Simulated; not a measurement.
Method: DFT PBE, scalar-relativistic, plane waves, PAW. All cells share a 420 eV cutoff and Γ-centred k meshes spaced at most about 0.3 Å⁻¹ (about 0.25 or finer for metals, 2π included). No spin polarisation.

These are static total energies at zero pressure.

Two relaxed structures of Be₂Zn₃Te₅:

A.

```
CELL_PARAMETERS angstrom
-1.99020 1.99020 14.04793
1.99020 -1.99020 14.04793
1.99020 1.99020 -14.04793
ATOMIC_POSITIONS crystal
Be 0.90099 0.90099 0.00000
Be 0.09900 0.09900 0.00000
Zn 0.50000 0.50000 0.00000
Zn 0.70029 0.70029 0.00000
Zn 0.29971 0.29971 0.00000
Te 0.00000 0.00000 0.00000
Te 0.59788 0.59788 0.00000
Te 0.19352 0.19352 0.00000
Te 0.80648 0.80648 0.00000
Te 0.40212 0.40212 0.00000
```

B.

```
CELL_PARAMETERS angstrom
1.97711 1.14148 16.36862
-1.97711 1.14148 16.36862
0.00000 -2.28297 16.36862
ATOMIC_POSITIONS crystal
Be 0.19954 0.19954 0.19954
Be 0.80046 0.80046 0.80046
Zn 0.00000 0.00000 0.00000
Zn 0.59830 0.59830 0.59830
Zn 0.40170 0.40170 0.40170
Te 0.29838 0.29838 0.29838
Te 0.89374 0.89374 0.89374
Te 0.50000 0.50000 0.50000
Te 0.10626 0.10626 0.10626
Te 0.70162 0.70162 0.70162
```

Question: Which would you expect to be lower, and how large is the difference?

Answer: B is lower, by 22 meV/atom. A has Be and Zn ordered on rock salt sites, space group I4/mmm (No. 139), 22.3 Å³/atom and no gap on its mesh; B has Be and Zn ordered on rock salt sites, space group R-3m (No. 166), 22.2 Å³/atom and no gap. Counting Te atoms around Be and Zn (those within 1.25 times the shortest such distance or 1.15 times the sum of covalent radii, 1.27 where that leaves under three), A and B both have Be 6, Zn 6. Both come from invented guesses.

For metals, differences of a few meV/atom aren't resolved. Spin–orbit coupling, which can matter for Te, is left out. Cells relaxed within their symmetry can be saddle points.
